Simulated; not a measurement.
Mg started on an Al site and a N vacancy, 7.83 Å apart on the ideal sites in wurtzite AlN, 95 atoms, charge −1

All numbers come from an electronic-structure code (PAW, plane waves, no spin–orbit coupling) at the single k point (¼, ¼, ¼) without its symmetry partners. The atoms were relaxed with PBEsol in a fixed cell; other functionals are single points on those atoms unless said otherwise. The valence top and gap of the host come from its small cell on a dense mesh, with the band extrema sought between the mesh points, lined up by the mean potential, PBEsol gap 4.09 eV, HSE06 gap 5.54 eV, r²SCAN gap 4.82 eV. The charge correction uses an assumed dielectric constant of 8.5.

Cell: a = 9.341 Å, b = 10.787 Å, c = 9.967 Å, α = 90.00°, β = 90.00°, γ = 90.00°.

Nearest atoms after relaxation, from the placed atom (for vacancies from the middle of the vacant sites): N at 2.02 Å, N at 2.02 Å, N at 2.02 Å, N at 2.05 Å, Al at 3.07 Å, Al at 3.07 Å, Al at 3.07 Å, N at 3.07 Å.

Chemical potentials μ are those of reference phases of the elements at zero temperature by the same functional (the usual solids, diamond for C, grey Sn, and the molecules H2, N2, O2, F2, Cl2, Br2 and S8).

```csv
functional,E(defect) − E(host) − Σ nμ + q·E_VBM (eV),monopole (eV),alignment (eV),formation energy at E_F = VBM (eV),moment (μB),"wall time, shared host"
PBEsol,9.43,0.24,-0.01,9.66,1.0,7.8 s on NVIDIA GB200 (relaxation)
HSE06,10.59,0.24,-0.01,10.82,1.0,27 s on NVIDIA GB200
r²SCAN,10.20,0.24,-0.01,10.43,1.0,6.1 s on NVIDIA GB200
```

HSE06 one-electron levels near the gap (the ten most localised at most), from the host's valence top, not corrected for the charge's images:

| level (eV) | spin | filling | atoms sharing it | element of the atom with most weight |
| --- | --- | --- | --- | --- |
| -0.25 | up | 1.00 | 12.4 | N |
| -0.24 | down | 1.00 | 12.0 | N |
| -0.12 | up | 1.00 | 13.0 | N |
| -0.03 | down | 1.00 | 10.3 | N |
| -0.03 | up | 1.00 | 10.7 | N |
| 0.42 | down | 1.00 | 12.8 | Al |
| 3.44 | up | 1.00 | 10.7 | Al |
| 5.12 | up | 0.00 | 12.2 | Al |
| 5.23 | down | 0.00 | 11.9 | Al |
| 5.29 | down | 0.00 | 12.6 | Al |

r²SCAN one-electron levels near the gap (the ten most localised at most), from the host's valence top, not corrected for the charge's images:

```csv
level (eV),spin,filling,atoms sharing it,element of the atom with most weight
-0.21,up,1.00,12.6,N
-0.20,down,1.00,11.5,N
-0.08,up,1.00,12.0,N
-0.07,down,1.00,12.3,N
0.01,down,1.00,9.8,N
0.01,up,1.00,11.8,N
3.06,up,1.00,10.8,Al
4.40,up,0.00,11.9,Al
4.45,down,0.00,11.6,Al
4.58,down,0.00,11.9,Al
```

All elements are taken at their own reference at once; growth conditions shift these energies, within the limits that competing phases set.

One k point and a cell of this size can leave errors of several tenths of an eV in such numbers.
